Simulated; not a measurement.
# PAs: the band gap up the ladder of functionals

An exercise on one series of results from a longer session: the logs are not shown, and one member is left open.

Code: an electronic-structure code. PAW datasets, plane waves. Simulation only: spin-unpolarised, and no claim that this is the phase found in nature.

## The structure to begin with

The cell was relaxed beforehand with r2SCAN.

The sheet's in-plane cell has a = 4.702 Å, b = 3.472 Å (γ = 90.0°), and its outermost atoms lie 2.34 Å apart along the normal. P has 1 P at 2.22 Å and 2 As at 2.35 Å; As has 2 P at 2.35 Å and 1 As at 2.50 Å.

Structure file:

```xyz
4
Lattice="4.7023 0.0000 0.0000 0.0000 3.4716 0.0000 0.0000 0.0000 28.0433" Properties=species:S:1:pos:R:3 pbc="T T F"
P     0.3282    0.0000   10.5578
As    1.9044    1.7358   10.6691
As    2.7978    1.7358    8.3309
P     4.3741    0.0000    8.4422
```
Periodic in the plane only; c spans the vacuum.

The first run:

input.yaml reads:

```yaml
crystal:
  lattice:
    - [4.7022520427, 0.0, 0.0]
    - [0.0, 3.4716105722, 0.0]
    - [0.0, 0.0, 28.0432856028]
  atoms:
    - { symbol: P, position: [0.069790094, 0.0, 0.3764828787] }
    - { symbol: As, position: [0.4050049769, 0.5, 0.3804526481] }
    - { symbol: As, position: [0.5949950231, 0.5, 0.2970713863] }
    - { symbol: P, position: [0.930209906, 0.0, 0.3010411557] }
  periodic: [true, true, false]
kpoints:
  mp_grid: { grid: [6, 8, 1] }
  band_path:
    path: [[0, 0, 0], [0.5, 0, 0], [0.5, 0.5, 0], [0, 0.5, 0], [0, 0, 0]]
    npoints: 10
hamiltonian:
  xc: pbe
scf:
  occupations: { method: fermi_dirac, width: 0.02 }
  n_extra_bands: 5
output:
  forces: true
  stress: true
  eigenvalues: true
```

Run with:

```sh
> dft run input.yaml --threads 2 --pin off --max-ram 29491MiB --backend cpu --events-out ev --progress --plain --runs-dir out
```

Among the steps run: PBE band path; r2SCAN at the same geometry; Single point with HSE06; Single point with PBE+SOC; Single point with PBE0; LDA; HSE06+SOC at the same geometry; Hartree-Fock; r2SCAN0.

One table of the session follows, with a row left open; its other results are not shown here.

| level | gap (eV) |
| --- | --- |
| PBE | 0.96 |
| r2SCAN | 1.15 |
| HSE06 | 1.60 |
| PBE+SOC | 0.95 |
| PBE0 | 2.28 |
| LDA | 0.88 |
| HSE06+SOC | ? |
| Hartree-Fock | 6.73 |
| r2SCAN0 | 2.38 |

Q: Estimate the row for HSE06+SOC from the others.

**Answer.** gap (eV): 1.59. In the column «gap (eV)» it lies between r2SCAN (1.15) and HSE06 (1.60).

Meshes: PBE 6×8×1, r2SCAN 6×8×1, HSE06 4×6×1, PBE+SOC 6×8×1, PBE0 4×6×1, LDA 6×8×1, HSE06+SOC 4×4×1, Hartree-Fock 4×6×1, r2SCAN0 4×6×1

Against HSE06, PBE is short by 0.64 eV, at 60 % of it, and r2SCAN 72 %. PBE0 lies 0.68 eV above HSE06, which differs from it by screening the long-range exchange.

Limits of these values: Warnings in the runs' records: stress exchange threshold loose, stress scf threshold loose.

Run times: 9 timed runs behind this (inputs of 4 atoms) took 9 s to 1.7 min of wall time each (median 56 s), on 2 threads of AMD EPYC 7R13 (Zen 3), plus one NVIDIA H100 GPU for 6 of the runs. Among them: LDA single point, 9 s on 2 threads; PBE band structure, 12 s on 2 threads; r2SCAN single point, 22 s on 2 threads; PBE0 single point, 56 s on one NVIDIA H100 GPU, with 2 threads; HSE06 single point, 75 s on one NVIDIA H100 GPU, with 2 threads; r2SCAN0 single point, 90 s on one NVIDIA H100 GPU, with 2 threads. This isn't a like-for-like benchmark. The hosts were shared with other jobs. The program was a development build.
